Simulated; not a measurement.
**Two states of YFe$_{5}$**

```yaml
crystal:
  lattice:
    - [4.06014, 0.00000, 0.00000]
    - [0.00761, 4.88659, 0.00000]
    - [0.00000, 0.00000, 12.21151]
  atoms:
    - { symbol: Fe, position: [0.52975, 0.32312, 0.14181] }
    - { symbol: Fe, position: [0.52368, 0.84121, 0.11106] }
    - { symbol: Fe, position: [0.50601, 0.06924, 0.29941] }
    - { symbol: Y, position: [0.98270, 0.60216, 0.31050] }
    - { symbol: Fe, position: [0.96452, 0.57798, 0.06907] }
    - { symbol: Fe, position: [0.01674, 0.09564, 0.16861] }
```

Level: r2SCAN; 500 eV; 5×4×1 Γ-centred mesh; fermi-dirac occupations (width 0.0106 eV); the program, fixed geometry.

State A: Fe1 up, Fe2 down, Fe3 up, Fe5 down, Fe6 up (collinear spin). State B: Fe1 up, Fe2 up, Fe3 up, Fe5 up, Fe6 up (collinear spin).

Question: Which state is lower, and how do they differ?

Answer: State B is lower by 197.6 meV an atom at zero smearing.

```csv
state,free energy (meV/atom),largest moment in a small sphere (μB),net moment (μB/cell),gap on mesh (eV),pressure (GPa),largest force (eV/Å)
A,197.6,2.91,2.40,metal,-0.9,1.94
B,0.0,2.94,14.06,metal,-1.0,2.29
```

Origin: a slab in vacuum, so it need not be a known compound. Caveats: the exchange-correlation potential is rough where the density is thin; the k mesh is coarse if the cell is a metal; atoms or cell far from equilibrium; stress is the mean over slab and vacuum.

Of two timed runs behind this (inputs of 6 atoms), the shorter took 5.3 min of wall time and the longer 5.4 min, on one thread (processor not recorded). The program was a development build.
